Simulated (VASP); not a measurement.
# Au: convergence, self-consistent run

Au, Fm-3m (no. 225), 1 atom in the cell. TPSS; PAW potentials Au (PBE set). VASP 6.6.1.

Wanted: energy within 1 meV/atom.

What the run is for: comparing ways to reach the ground state.

POSCAR:
```
Au
1.0
    0.0000000000      2.0350000000      2.0350000000
    2.0350000000      0.0000000000      2.0350000000
    2.0350000000      2.0350000000      0.0000000000
Au
1
Direct
    0.0000000000      0.0000000000      0.0000000000
```

## Way to the ground state

| Way to the ground state | Energy less reference (meV/atom) | Time (s) |
|---|---|---|
| plain run (ALGO Normal) | 0.0 | 56 |
| PBE orbitals, then all bands at once (ALGO All, ISEARCH 1) (time of both runs) | 0.0 | 46 |
| PBE orbitals, then ALGO Normal (time of both runs) | 0.0 | 29 |
| ALGO Fast | 0.0 | 69 |
| all bands at once from scratch | 0.0 | 40 |
| PBE orbitals, then damped steps (TIME 0.2) (time of both runs) | 0.0 | 56 |
| PBE orbitals, then damped steps (TIME 0.5) (time of both runs) | 0.0 | 30 |
| linear mixing | 0.0 | 40 |
| slow linear mixing | 0.0 | 42 |
| more empty bands | 0.0 | 91 |
| kinetic-energy density not mixed (LMIXTAU F) | 0.0 | 37 |

## Question

For each series: keep the first row unless others stay within the tolerance and take at least 30 % less time, and then take the fastest.

## Answer

- Way to the ground state: PBE orbitals, then ALGO Normal (time of both runs)

## The input

INCAR.step1:
```
ISMEAR   = 1              # smearing method
SIGMA    = 0.1            # smearing width, eV
LWAVE    = True           # write WAVECAR
LCHARG   = True           # write CHGCAR
ISIF     = 2              # what is computed and relaxed
NELM     = 100            # most SCF steps
ALGO     = Normal         # electronic algorithm
PREC     = Accurate       # precision mode
LASPH    = True           # aspherical terms in the spheres
LREAL    = False          # projectors in reciprocal space
EDIFF    = 1E-5           # SCF threshold, eV
GGA_COMPAT= False        
ENCUT    = 440            # plane-wave cutoff, eV
GGA      = PE             # functional
```

INCAR.step2, as INCAR.step1 but for:
```
- LWAVE = True
- LCHARG = True
- EDIFF = 1E-5
- GGA = PE
+ METAGGA = TPSS
+ LWAVE = False
+ LCHARG = False
+ EDIFF = 1E-6
+ LMIXTAU = True
+ ISTART = 1
```

KPOINTS:
```
k-points
0
Gamma
  11 11 11
```

Commands (each step's output is kept before the next begins):
```
cat potpaw_PBE.64/Au/POTCAR > POTCAR
cp INCAR.step1 INCAR
mpirun -np 1 vasp_std > vasp.out
cp INCAR.step2 INCAR
mpirun -np 1 vasp_std > vasp.out
```

The chosen input took VASP 6.6.1 29 s on 1 core (Intel Xeon Platinum 8259CL @ 2.50GHz (Skylake/Cascade Lake)), a shared host.
